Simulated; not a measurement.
The system is CoS.

```
CELL_PARAMETERS angstrom
3.10980 3.10980 0.00000
-3.10980 3.10980 0.00000
0.00000 0.00000 3.10980
ATOMIC_POSITIONS crystal
Co 0.00000 0.00000 0.00000
Co 0.50000 0.50000 0.00000
S 0.50000 0.00000 0.50000
S 0.00000 0.50000 0.50000
```

Measurements of this composition are mostly on another form, of space group No. 194.

The cell isn't the ideal one: another cell of the same crystal, with 4 atoms.

Base run:

```yaml
Program: an electronic-structure code
Functional: LDA
Potentials_or_basis: built-in PAW
Cutoff: "420 eV (not typed: the program's choice for these potentials)"
k_mesh: 4 × 4 × 6
Occupations: gaussian, width 0.05 eV
Spin: collinear spin, antiferromagnetic start
Starting_moments: "[2.0, -2.0, 0.0, 0.0] μB"
Hubbard_terms: Co d U = 6 eV
```

Its results: band gap on the k mesh none (metal or under the smearing width); pressure -5.9 GPa; net moment 0.00 μB per cell; site moments Co +2.53, -2.53; S -0.00, +0.00 μB.

Question: The run is repeated on the same cell with these changes: functional from LDA to PBEsol; hubbard terms from Co d U = 6 eV to Co d U = 7 eV. What comes out?

Answer: Band gap on the k mesh none (metal or under the smearing width); pressure 0.9 GPa; net moment 0.00 μB per cell; site moments Co +2.68, -2.68; S +0.00, -0.00 μB.

Several settings changed at once, so the effect can't be laid on one alone.

Caveats: the magnetic or orbital state may not be the lowest; the PAW data sets come from PBE, with cores solved anew for the run's functional, which leaves a small shift of forces and pressure.

Wall time of the runs with 4 atoms in the input: PBEsol+U single point, 11 s; LDA+U single point, 24 s. They ran on 2 threads of Intel Xeon at 2.7 GHz. Launch command: `dft run input.yaml --threads 2 --pin off --max-ram 5632MiB --backend cpu --events-out ev --progress --plain --runs-dir out`. Each time covers all that its run computed. The hosts were shared with other jobs. The program was a development build.
